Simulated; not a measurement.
AcN in the CsCl-type structure

Computed with an electronic-structure code (plane waves, PAW, 600 eV cutoff): PBEsol, scalar-relativistic, no spin polarisation, 10×10×10 k-mesh, Gaussian smearing of 0.05 eV; PAW files: the program's generated set soft_2.

```
CELL_PARAMETERS angstrom
3.25117 0.00000 0.00000
0.00000 3.25117 0.00000
0.00000 0.00000 3.25117
ATOMIC_POSITIONS crystal
Ac 0.00000 0.00000 0.00000
N 0.50000 0.50000 0.50000
```

The start was a prototype's sites filled with these elements, not a measured cell.

The cell is relaxed to zero pressure at this level.

The cell has space group Pm-3m (read at 0.01 Å). In it the stress is 0.00, 0.00, 0.00, 0.00, 0.00, 0.00 GPa and the largest force component 0.000 eV/Å. Each change below starts from this cell, without further relaxation. Stress is in GPa, positive in compression, in the order xx, yy, zz, yz, xz, xy; energies are counted from the cell above and are free energies with the smearing's entropy, which match forces and stress in a metal.

Q: What happens when atom 2 (N) is moved by 0.12 Å along y?

A: The energy changes by -20.7 meV per cell, and the force on it along the shift is 0.253 eV/Å (−F/u = -2.11 eV/Å²). Stress: 0.49, -0.04, 0.49, 0.00, 0.00, 0.00.
| atom | Fx (eV/Å) | Fy | Fz |
| --- | --- | --- | --- |
| Ac1 | 0.000 | -0.253 | 0.000 |
| N2 | 0.000 | 0.253 | 0.000 |

Q: What stress follows from an engineering strain of -2 % in zz, atoms carried along?

A: -0.03, -0.03, 7.83, 0.00, 0.00, 0.00 GPa; the energy changes by 16.3 meV per cell.
The change of the stress over the strain gives a clamped-atom stiffness of about 392 GPa for this component, a secant value that lies under the elastic constant in tension and over it in compression, by several per cent for each per cent of strain.
In a harmonic crystal the energy would rise by V(½Cε² − σ₀ε), with σ₀ the stress of the unstrained cell, = 16.8 meV, which matches.

Spin–orbit coupling, which matters for such heavy elements, is left out. A displaced or strained copy of the relaxed cell lay 10.4 meV/atom lower, so the structure isn't a true minimum at this level.

Run times: 3 timed runs behind this (PBEsol single point; inputs of 2 atoms) took 1.8 to 4.7 s of wall time each, on 4 threads of Arm Neoverse V2. Launch command: `dft run input.yaml --threads 4 --pin off --max-ram 4096MiB --backend cpu --events-out ev --progress --plain --runs-dir out`. The hosts were shared with other jobs. The program was a development build.
